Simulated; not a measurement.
Compounds of Se: energies of formation from the elements

All-electron LAPW under r²SCAN, scalar-relativistic, energies extrapolated to zero smearing, at cells relaxed on PAW files: Li₂Se (Fm-3m), a = 5.99 Å, b = 5.99 Å, c = 5.99 Å, α = 90.00°, β = 90.00°, γ = 90.00°; MgSe (Fm-3m), a = 5.47 Å, b = 5.47 Å, c = 5.47 Å, α = 90.00°, β = 90.00°, γ = 90.00°; CaSe (Fm-3m), a = 5.93 Å, b = 5.93 Å, c = 5.93 Å, α = 90.00°, β = 90.00°, γ = 90.00°; YHSe (P-6m2), a = 3.84 Å, b = 3.84 Å, c = 3.92 Å, α = 90.00°, β = 90.00°, γ = 120.00°; TiSe₂ (P-3m1), a = 3.56 Å, b = 3.56 Å, c = 6.32 Å, α = 90.00°, β = 90.00°, γ = 120.00°.

The elements are taken as Ca fcc, H H2 gas, Li bcc, Mg hcp, Se trigonal Se, Ti hcp, Y hcp, by the same method, without zero-point or thermal terms. The functional lacks long-range dispersion, which matters for the layered or molecular reference states. The PAW files were made under PBE. The structures needn't be the ground states, and some are hypothetical. Spin–orbit coupling is left out, and cells without a listed moment are non-magnetic or ran without spin. k spacings are 0.16 to 0.3 Å⁻¹, smearing 0.02 to 0.05 eV.

Problem. Order them by formation energy per atom, most negative first.
A. MgSe (Fm-3m)
B. Li₂Se (Fm-3m)
C. TiSe₂ (P-3m1)
D. YHSe (P-6m2)
E. CaSe (Fm-3m)

Solution. E (-2.32 eV/atom), D (-1.67 eV/atom), A (-1.46 eV/atom), B (-1.43 eV/atom), C (-1.30 eV/atom).

Cost: 12 timed runs behind this (inputs of 2 to 3 atoms) needed 5 s to 1.7 min of wall time each (median 13 s), on one thread of various Arm Neoverse and Intel Xeon processors. Launch command of the longest: `dft run input.yaml --threads 1 --pin off --max-ram 3072MiB --backend cpu --events-out ev --progress --plain --runs-dir out`. The hosts were shared, and the program was a development build.
